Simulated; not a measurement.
The calculation used DFT PBE, scalar-relativistic, plane waves, PAW, and for the lanthanide a 4f-in-core norm-conserving potential. All cells share a 660 eV cutoff and Γ-centred k meshes spaced at most about 0.3 Å⁻¹ (about 0.25 or finer for metals, 2π included). No spin polarisation.

Each guess is relaxed in cell and atoms at zero pressure, on a coarse mesh first where it starts far from rest and then on a converged one. The steps can't lower the symmetry of the start, but it can rise. Energies are static (0 K, no zero-point motion).

Two unrelaxed guesses for NdC2:

Guess 1.

Space group P6/mmm (No. 191). a = 3.522 Å, b = 3.522 Å, c = 5.092 Å, α = 90.00°, β = 90.00°, γ = 120.00°
| atom | site | symmetry | x | y | z |
| --- | --- | --- | --- | --- | --- |
| Nd | 1a | 6/mmm | 0.0000 | 0.0000 | 0.0000 |
| C | 2e | 6mm | 0.0000 | 0.0000 | 0.6536 |

Guess 2.

Space group P6/mmm (No. 191). a = 4.406 Å, b = 4.406 Å, c = 3.695 Å, α = 90.00°, β = 90.00°, γ = 120.00°
```tsv
atom	site	symmetry	x	y	z
Nd	1a	6/mmm	0.0000	0.0000	0.0000
C	2d	-6m2	0.3333	0.6667	0.5000
```

Question: Where do they end, and which end is lower?

Answer: Guess 2 ends lower, by 0.42 eV/atom. Guess 1: P6/mmm at 18.2 Å³/atom → P6/mmm at 35.6 Å³/atom; Guess 2: P6/mmm at 20.7 Å³/atom → P6/mmm (AlB2 type) at 12.1 Å³/atom. Counting C atoms around Nd (those within 1.25 times the shortest such distance or 1.15 times the sum of covalent radii, 1.27 where that leaves under three), the end of guess 1 has Nd 2 and the end of guess 2 has Nd 12. The end of guess 1 holds C–C pairs (shortest 1.26 Å); in the end of guess 2 the shortest C–C distance is 1.89 Å, near bonding range too. End of guess 1. Conventional cell: a = 4.484 Å, c = 6.126 Å. Around Nd lie 2 C at 2.43 Å; around C lie 1 C at 1.26 Å and 1 Nd at 2.43 Å. End of guess 2. Conventional cell: a = 3.271 Å, c = 3.908 Å. Around Nd lie 12 C at 2.72 Å; around C lie 3 C at 1.89 Å and 6 Nd at 2.72 Å.

Ends held by symmetry can be saddle points. Neither end is the lowest form computed: that has the CaC2 type, space group I4/mmm (No. 139) and lies 1.09 eV/atom below the better end. Even the lowest of the cells shown lies +0.97 eV/atom against the elements. In P6/mmm at 12.1 Å³/atom, P6/mmm at 35.6 Å³/atom an odd number of valence electrons (the lanthanide is held trivalent, its 4f shell in the core) allows no gap without spin; another valence of the lanthanide, a larger cell or a magnetic state could open one. Some structure types and database cells were kept out of the candidates from the start, so a known form may be missing.

The lanthanide is trivalent by construction, without f bands, f moments or other valences. The reference runs of the other elements, and any phases without the lanthanide, used 420 eV, which shifts energies against them by under 10 meV/atom. The lanthanide's reference is the lowest of its hcp, dhcp and fcc cells.
